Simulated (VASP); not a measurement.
CrI2, 3 atoms in the cell. It takes space group Fm-3m (No. 225, cubic). The conventional cell has a = 7.190 Å, b = 7.190 Å, c = 7.190 Å, α = 90.00°, β = 90.00°, γ = 90.00°. Cr (site symmetry m-3m) has 8 I at 3.11 Å as nearest neighbours. Around I (site symmetry -43m) lie 4 Cr at 3.11 Å. Measurements of this composition are mostly on another form, of space group No. 36.

- Program: VASP 6.6.1
- Task: single point
- Functional: PBE
- Potentials or basis: VASP PAW PBE potentials, release 64 (Cr_pv, I)
- Cutoff: 520 eV
- k mesh: 5 × 5 × 5
- Occupations: gaussian, width 0.05 eV
- Spin: collinear spin, ferromagnetic start
- Starting moments: [3.0, 0.0, 0.0] μB
- Hubbard terms: Cr d U = 7 eV
- Further INCAR settings: ALGO = Normal; EDIFF = 1e-06; NBANDS = 24

Potentials or basis: VASP PAW PBE potentials, release 64 (Cr_pv, I).

The run is started by

```console
$ cat potpaw_PBE.64/Cr_pv/POTCAR potpaw_PBE.64/I/POTCAR > POTCAR
$ mpirun -np 1 vasp_std > vasp.out
```

Hardware: 1 thread of Intel(R) Xeon(R) Platinum 8259CL CPU @ 2.50GHz (Skylake/Cascade Lake), on a shared host.

Task: How long does it take, and how much memory?

Result: Wall time 73 s on 1 thread of Intel(R) Xeon(R) Platinum 8259CL CPU @ 2.50GHz (Skylake/Cascade Lake) (shared host), peak memory 0.29 GiB. Counts: scf iterations 18, k points 10.
